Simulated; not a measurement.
# One structure, 5 elements: TiGa, GaCo, GaNi, GaAs, GaSe

Plane-wave DFT with scalar-relativistic PAW potentials, cutoff 420 eV, Γ-centred meshes chosen by cell and gap, Gaussian smearing with energies taken to zero width. Every cell was relaxed (cell and atoms) in a run of its own, within the symmetry of its start. Functional: PBE.

All members share space group Fm-3m and the same sites; only the element on one set of sites changes (Ti, Co, Ni, As, Se). Members needn't be the stable form of their composition. Energies over the elements, where given, are against the elements' standard states in the same functional (H₂, N₂, O₂ and halogens uncorrected, Hg as a solid). The first member:

Space group Fm-3m (No. 225). a = 5.228 Å, b = 5.228 Å, c = 5.228 Å, α = 90.00°, β = 90.00°, γ = 90.00°
```csv
atom,site,symmetry,x,y,z
Ti,4a,m-3m,0.0000,0.0000,0.0000
Ga,4b,m-3m,0.5000,0.0000,0.0000
```

Q: How do size, gap and binding change along the row?

A:
| compound | V (Å³/atom) | a (Å) | energy over elements (eV/atom) |
| --- | --- | --- | --- |
| TiGa | 17.86 | 5.228 | -0.085 |
| GaCo | 13.84 | 4.802 | 0.241 |
| GaNi | 14.43 | 4.869 | 0.003 |
| GaAs | 19.59 | 5.391 | -0.026 |
| GaSe | 21.22 | 5.537 | -0.369 |

Over the series the volume has no steady trend along the row (least for Co); all are metallic on the mesh; binding against the elements is strongest for Se. A least volume inside the transition series is what filling first bonding and then antibonding d states gives.

Spin polarisation was left out, and a magnetic state may lie lower.

Timing: 11 timed runs behind this took 5.6 s to 2.3 min of wall time each (median 17 s), on 1 to 4 threads of various Arm Neoverse and Intel Xeon processors (where recorded). Launch command of the longest: `dft run input.yaml --threads 1 --pin off --max-ram 2560MiB --backend cpu --events-out ev --progress --plain --runs-dir out`. Some hosts were shared, so the times are rough. The program was a development build.
